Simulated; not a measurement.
The calculation used an electronic-structure code, DFT PBE, scalar-relativistic, plane waves, PAW. All cells share a 420 eV cutoff and Γ-centred k meshes spaced at most about 0.3 Å⁻¹ (about 0.25 or finer for metals, 2π included). No spin polarisation.

These are static total energies at zero pressure.

Two relaxed structures of P4O:

A.

Space group Fmmm (No. 69). a = 3.100 Å, b = 5.591 Å, c = 19.403 Å, α = 90.00°, β = 90.00°, γ = 90.00°
```tsv
atom	site	symmetry	x	y	z
P	8i	mm2	0.5000	0.0000	0.9217
P	8i	mm2	0.0000	0.0000	0.8425
O	4a	mmm	0.0000	0.0000	0.0000
```

B.

Space group Cmmm (No. 65). a = 6.123 Å, b = 9.625 Å, c = 3.146 Å, α = 90.00°, β = 90.00°, γ = 90.00°
```json
{"atom": "P", "site": "4h", "symmetry": "2mm", "x": "0.7603", "y": "0.0000", "z": "0.5000"}
{"atom": "P", "site": "4i", "symmetry": "m2m", "x": "0.5000", "y": "0.8861", "z": "0.0000"}
{"atom": "O", "site": "2a", "symmetry": "mmm", "x": "0.0000", "y": "0.0000", "z": "0.0000"}
```

Task: Which would you expect to be lower, and how large is the difference?

Result: B is lower, by 206 meV/atom. A has space group Fmmm (No. 69), 16.8 Å³/atom and no gap on its mesh; B has space group Cmmm (No. 65), 18.5 Å³/atom and no gap. A holds P–P chains (shortest 2.18 Å); B holds P–P pairs (shortest 2.19 Å). Even the lower one lies +0.28 eV/atom against the reference forms of the elements (uncorrected), so neither is stable at this level. In A, P on its first site has 2 O at 2.17 Å and 2 P at 2.18 Å; P on its second site has 2 P at 2.18 Å; O is surrounded by 4 P at 2.17 Å. In B, P on a site of symmetry 2mm is surrounded by 2 O at 2.15 Å and 4 P at 2.49 Å; P on a site of symmetry m2m has 1 P at 2.19 Å and 4 P at 2.49 Å; O is surrounded by 4 P at 2.15 Å. Both come from invented guesses.

Weakly bound directions are ill-defined at this level, which has no dispersion term (Fmmm, Cmmm), and this can change margins and order among such cells. Cells relaxed within their symmetry can be saddle points.
